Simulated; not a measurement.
The calculation used DFT PBE, scalar-relativistic, plane waves, PAW. All cells share a 420 eV cutoff and Γ-centred k meshes spaced at most about 0.3 Å⁻¹ (about 0.25 or finer for metals, 2π included). Spin is collinear in cells that carry moments; the others ran without spin or lost their moments.

These are static total energies at zero pressure.

Problem. Which of these relaxed structures of Ge₃PdRu is the lowest in energy?
A.
(no moments)
Space group P4/mmm (No. 123). a = 4.973 Å, b = 4.973 Å, c = 4.747 Å, α = 90.00°, β = 90.00°, γ = 90.00°
| atom | site | symmetry | x | y | z |
| --- | --- | --- | --- | --- | --- |
| Ge | 2f | mmm. | 0.0000 | 0.5000 | 0.0000 |
| Ge | 1d | 4/mmm | 0.5000 | 0.5000 | 0.5000 |
| Ru | 1c | 4/mmm | 0.5000 | 0.5000 | 0.0000 |
| Pd | 1a | 4/mmm | 0.0000 | 0.0000 | 0.0000 |

B.
(no moments)
Space group Pm-3m (No. 221). a = 4.731 Å, b = 4.731 Å, c = 4.731 Å, α = 90.00°, β = 90.00°, γ = 90.00°
```tsv
atom	site	symmetry	x	y	z
Ge	3c	4/mm.m	0.5000	0.5000	0.0000
Ru	1b	m-3m	0.5000	0.5000	0.5000
Pd	1a	m-3m	0.0000	0.0000	0.0000
```

C.
(no moments)
Space group P6/mmm (No. 191). a = 5.180 Å, b = 5.180 Å, c = 5.117 Å, α = 90.00°, β = 90.00°, γ = 120.00°
```
atom  site  symmetry       x       y       z
  Ge    3f       mmm  0.5000  0.0000  0.0000
  Ru    1a     6/mmm  0.0000  0.0000  0.0000
  Pd    1b     6/mmm  0.0000  0.0000  0.5000
```

D.
(parallel moments up to 2.0 μB)
Space group Pm-3m (No. 221). a = 4.773 Å, b = 4.773 Å, c = 4.773 Å, α = 90.00°, β = 90.00°, γ = 90.00°
```tsv
atom	site	symmetry	x	y	z
Ge	3d	4/mm.m	0.0000	0.0000	0.5000
Pd	1a	m-3m	0.0000	0.0000	0.0000
Ru	1b	m-3m	0.5000	0.5000	0.5000
```

Solution. A. The next of these, B, lies 91 meV/atom higher. Forms: A P4/mmm; B antiperovskite type, Pm-3m; C P6/mmm; D antiperovskite type, Pm-3m. Counting Ge atoms around Pd and Ru (those within 1.25 times the shortest such distance or 1.15 times the sum of covalent radii; the shortest distance is added where it exceeds 1.18 times the sum of covalent radii): A has Ru 6, Pd 4; B has Ru 6, Pd 12 from 3.3 Å; C has Ru 6, Pd 12 from 3.6 Å; D has Pd 6, Ru 12 from 3.4 Å. C holds Ge–Ge nets (shortest 2.59 Å) (bonds between like non-metal atoms; other contacts aren't counted). All come from invented guesses. Even the lowest of the cells shown lies +0.25 eV/atom against the elements.

The magnetic state reached may not be the lowest. Cells relaxed within their symmetry can be saddle points. Some types were kept out of the candidates beforehand, so the set may lack a known form.
